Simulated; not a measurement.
System: NiF₂, 6 atoms in the cell.

```xyz
6
Lattice="4.6500 0.0000 0.0000 0.0000 4.6500 0.0000 0.0000 0.0000 3.0840" Properties=species:S:1:pos:R:3 pbc="T T T"
Ni    0.0000    0.0000    0.0000
Ni    2.3250    2.3250    1.5420
F     1.4136    1.4136    0.0000
F     3.2364    3.2364    0.0000
F     3.7386    0.9114    1.5420
F     0.9114    3.7386    1.5420
```

Computed with PBE, plane waves, PAW datasets (generated soft set 1) in a development build.

Cutoff 420 eV; k-mesh 4×4×6 Γ-centred; fixed occupations; starting moments Ni1 2, Ni2 -2 μB.

As given, the pressure is 4.05 GPa.

| atom | Fx (eV/Å) | Fy (eV/Å) | Fz (eV/Å) | moment (μB) |
| --- | --- | --- | --- | --- |
| Ni1 | 0.000 | 0.000 | 0.000 | 1.60 |
| Ni2 | 0.000 | 0.000 | 0.000 | -1.60 |
| F3 | -0.057 | -0.057 | 0.000 | -0.04 |
| F4 | 0.057 | 0.057 | 0.000 | -0.04 |
| F5 | -0.057 | 0.057 | 0.000 | 0.04 |
| F6 | 0.057 | -0.057 | 0.000 | 0.04 |
Site moments are counted near each atom and needn't add up to the net moment.

(1) The cell is scaled to 98 % of its volume at fixed fractional coordinates. What happens?

## Answers

(1) The pressure rises by 2.77 GPa to 6.82 GPa, a clamped-ion bulk modulus of about 137 GPa at this volume, and the free energy changes by +7.5 meV/atom.

```
atom  Fx (eV/Å)  Fy (eV/Å)  Fz (eV/Å)  moment (μB)
 Ni1      0.000      0.000      0.000         1.59
 Ni2      0.000      0.000      0.000        -1.59
  F3     -0.086     -0.086      0.000        -0.04
  F4      0.086      0.086      0.000        -0.04
  F5     -0.086      0.086      0.000         0.04
  F6      0.086     -0.086      0.000         0.04
```
Site moments are counted near each atom and needn't add up to the net moment.

The stress includes the program's correction for the finite plane-wave basis.

The k-mesh is modest, so these values aren't fully converged in k. One magnetic order was tried; another may lie lower.
